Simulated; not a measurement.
All numbers below come from an electronic-structure code, DFT PBE, scalar-relativistic, plane waves, PAW. Several structures of Zn3Se were relaxed, and the powder pattern of one of them was computed from 10° to 70° in 2θ (λ = 1.5406 Å; lines under 1 % are left out).

Cu Kα1 powder pattern (kinematic, no thermal factors).
2θ (°) (relative intensity): 16.34 (100), 28.50 (27), 33.03 (66), 37.06 (51), 47.41 (47), 50.48 (26), 56.25 (11), 58.99 (16), 61.66 (11), 69.30 (7)

Problem. Which structure gives it?
A.

```
Zn Se
1.0
    -2.70912    2.70912    2.70912
     2.70912   -2.70912    2.70912
     2.70912    2.70912   -2.70912
Zn Se
3 1
Direct
  0.50000 0.50000 0.00000
  0.50000 0.00000 0.50000
  0.00000 0.50000 0.50000
  0.00000 0.00000 0.00000
```

B.

```
Zn Se
1.0
     5.41944    0.00000    0.00000
     0.00000    5.41944    0.00000
     0.00000    0.00000    5.41944
Zn Se
3 1
Direct
  0.50000 0.00000 0.00000
  0.00000 0.50000 0.00000
  0.00000 0.00000 0.50000
  0.00000 0.00000 0.00000
```

C.

```
Zn Se
1.0
     4.93978    0.00000    0.00000
    -2.46989    4.27797    0.00000
     0.00000    0.00000    7.70831
Zn Se
6 2
Cartesian
  0.0000 0.0000 1.9271
  0.0000 0.0000 5.7812
  0.0000 2.8520 4.5316
  2.4699 1.4260 0.6774
  0.0000 2.8520 7.0309
  2.4699 1.4260 3.1767
  0.0000 2.8520 1.9271
  2.4699 1.4260 5.7812
```

D.

```
Zn Se
1.0
     5.28231    0.00000    0.00000
     0.00000    5.28231    0.00000
     0.00000    0.00000    5.28231
Zn Se
6 2
Cartesian
  0.0000 2.6412 1.3206
  0.0000 2.6412 3.9617
  1.3206 0.0000 2.6412
  3.9617 0.0000 2.6412
  2.6412 3.9617 0.0000
  2.6412 1.3206 0.0000
  0.0000 0.0000 0.0000
  2.6412 2.6412 2.6412
```

Solution. B. Its strongest line, at 2θ = 16.34°, has d = λ/(2 sin θ) = 5.419 Å and is the (1 0 0) reflection of the conventional Pm-3m cell with a = 5.419 Å. The others have their strongest lines at 33.0° (A); 36.3° (C); 38.1° (D).

The cells needn't be stable.
